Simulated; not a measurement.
Polymorphs of Li3YIr3Pd

Method: DFT PBE, scalar-relativistic, plane waves, PAW. Settings: cutoff 420 eV, Γ-centred meshes spaced at most about 0.3 Å⁻¹, and about 0.25 Å⁻¹ or finer for metals (2π included), Gaussian smearing. No spin polarisation.

Formation energies are uncorrected and refer to the elements' standard structures at the same level.

Temperature and zero-point effects are left out. Larger cells and other orderings weren't all tried, so the list isn't exhaustive. Spin–orbit coupling, which can matter for Ir, is left out.

Invented guesses were relaxed alike, and ends that match in structure were merged. ΔE counts from the first row. Coordination counts all near atoms (those within 1.25 times the shortest distance at each site; a plus sign parts nearer from farther groups; a slash parts the counts of unlike sites).

```csv
#,reached from,type and space group,atoms,Å³/atom,coordination,ΔE (meV/atom),gap on mesh (eV)
1,random cell,R-3m (No. 166),8,15.2,"Li 12, Y 12, Pd 12, Ir 12",0,0.00
2,random cell,P4mm (No. 99),8,15.7,"Li 8+4/4+9, Y 12+2, Pd 12+2, Ir 8+4/13",115,0.00
3,random cell,P4mm (No. 99),8,17.0,"Li 4+4/8, Y 8+4, Pd 12, Ir 12",155,0.00
```

The lowest: Space group R-3m (No. 166), trigonal, a = 5.650 Å, c = 13.186 Å. Li has 4 Ir at 2.74 Å, 2 Pd at 2.74 Å, 2 Y at 2.82 Å and 4 Li at 2.82 Å; Y is surrounded by 6 Ir at 2.74 Å and 6 Li at 2.82 Å; around Pd lie 6 Li at 2.74 Å and 6 Ir at 2.82 Å; around Ir lie 4 Li at 2.74 Å, 2 Y at 2.74 Å, 2 Pd at 2.82 Å and 4 Ir at 2.82 Å. Its energy over the elements is −0.25 eV/atom. Whether it is stable depends on the other phases of the system, which aren't compared here. An observed structure of this formula, if there is one, may be missing.

```cif
data_structure
_symmetry_space_group_name_H-M 'R-3m:H'
_symmetry_Int_Tables_number 166
_cell_length_a 5.6497
_cell_length_b 5.6497
_cell_length_c 13.1864
_cell_angle_alpha 90.000
_cell_angle_beta 90.000
_cell_angle_gamma 120.000
_cell_volume 364.51
loop_
_atom_site_label
_atom_site_type_symbol
_atom_site_symmetry_multiplicity
_atom_site_Wyckoff_symbol
_atom_site_fract_x
_atom_site_fract_y
_atom_site_fract_z
_atom_site_occupancy
Li1 Li 9 d 0.16667 0.33333 0.83333 1
Y1 Y 3 b 0.33333 0.66667 0.16667 1
Pd1 Pd 3 a 0.00000 0.00000 0.00000 1
Ir1 Ir 9 e 0.16667 0.33333 0.33333 1
```

The second: Space group P4mm (No. 99), tetragonal, a = 4.257 Å, c = 6.915 Å. Li on a site of symmetry 2mm is surrounded by 2 Li at 2.53 Å, 2 Ir at 2.57 Å, 1 Ir at 2.86 Å, 2 Y at 2.91 Å, 2 Pd at 2.96 Å and 4 Li at 3.01 Å; Y has 4 Li at 2.91 Å, 4 Ir at 2.97 Å, 4 Pd at 3.01 Å and 2 Ir at 3.43–3.49 Å; Pd is surrounded by 4 Ir at 2.92 Å, 4 Li at 2.96 Å, 4 Y at 3.01 Å and 2 Li at 3.42–3.50 Å; Ir on a site of symmetry 2mm is surrounded by 2 Ir at 2.56 Å, 2 Li at 2.60 Å, 1 Li at 2.86 Å, 2 Pd at 2.92 Å, 2 Y at 2.97 Å and 4 Ir at 3.01 Å; 2 more sites not described. Counting all near atoms, the first has Li 12, Y 12, Pd 12, Ir 12 and the second has Li 8+4/4+9, Y 12+2, Pd 12+2, Ir 8+4/13. Cells relaxed within their symmetry can be saddle points. Some structure types and database cells were kept out of the candidates from the start, so a known form may be missing.
